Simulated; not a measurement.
## Structure search for Na₂Nb₂O

Theory: DFT PBE, scalar-relativistic, plane waves, PAW. All cells share a 420 eV cutoff and Γ-centred k meshes spaced at most about 0.3 Å⁻¹ (about 0.25 or finer for metals, 2π included). No spin polarisation.

Formation energies are uncorrected and refer to the elements' standard structures at the same level (O₂ as a molecule).

These are static total energies at zero pressure. Only the structures computed here compete, so a lower one can exist. A magnetic state wasn't ruled out in cells without spin, among them P-3m1, P4/mmm at 19.1 Å³/atom, I4/mmm, P-4m2, P4/mmm at 26.2 Å³/atom.

Invented guesses were relaxed alike, and ends that match in structure were merged. ΔE counts from the first row. Coordination counts Na or Nb atoms around O (for each partner element, those within 1.25 times its shortest distance or 1.15 times the sum of covalent radii, where it is the nearest in units of that sum or under 1.3; the shortest distance is added where it exceeds 1.18 times the sum of covalent radii). The ends were matched against large subsets of the Crystallography Open Database and the Materials Project, so a missing match doesn't prove that a structure is unreported.

```tsv
#	reached from	type and space group	atoms	Å³/atom	coordination	ΔE (meV/atom)	gap on mesh (eV)	in databases
1	Li2SnN2 type (P-3m1)	P-3m1 (No. 164)	5	20.1	O 6	0	0.00	no match
2	random cell	P4/mmm (No. 123)	5	19.1	O 6	133	0.00	no match
3	YGe2Ru2 type (I4/mmm)	I4/mmm (No. 139)	5	22.6	O 8 from 2.8 Å	511	0.00	no match
4	random cell	P-4m2 (No. 115)	5	25.7	O 2	671	0.00	no match
5	random cell	P4/mmm (No. 123)	5	26.2	O 2	998	0.00	no match
```

The lowest: Space group P-3m1 (No. 164), trigonal, a = 3.321 Å, c = 10.500 Å. Around Na lie 3 O at 2.22 Å, 3 Na at 2.96 Å and 6 Na at 3.32 Å; Nb is surrounded by 3 Nb at 2.61 Å and 6 Nb at 3.32 Å; O has 6 Na at 2.22 Å. Its energy over the elements is −0.08 eV/atom. A negative formation energy is needed for stability but isn't enough: competing phases decide. An observed structure of this formula, if there is one, may be missing.

```
Na Nb O
1.0
     3.32106    0.00000    0.00000
    -1.66053    2.87612    0.00000
     0.00000    0.00000   10.50012
Na Nb O
2 2 1
Direct
  0.66667 0.33333 0.89277
  0.33333 0.66667 0.10723
  0.66667 0.33333 0.41592
  0.33333 0.66667 0.58408
  0.00000 0.00000 0.00000
```

The second: Space group P4/mmm (No. 123), tetragonal, a = 2.999 Å, c = 10.645 Å. Na on its first site is surrounded by 4 O at 2.12 Å, 8 Nb at 2.96 Å and 4 Na at 3.00 Å; Na on its second site is surrounded by 4 Na at 3.00 Å and 2 Nb at 3.26 Å; Nb has 1 O at 2.06 Å, 4 Na at 2.96 Å, 4 Nb at 3.00 Å and 1 Na at 3.26 Å; O is surrounded by 2 Nb at 2.06 Å and 4 Na at 2.12 Å. Counting Na or Nb atoms around O, the first and the second both have O 6. Cells relaxed within their symmetry can be saddle points. Some types were kept out of the candidates beforehand, so the set may lack a known form.
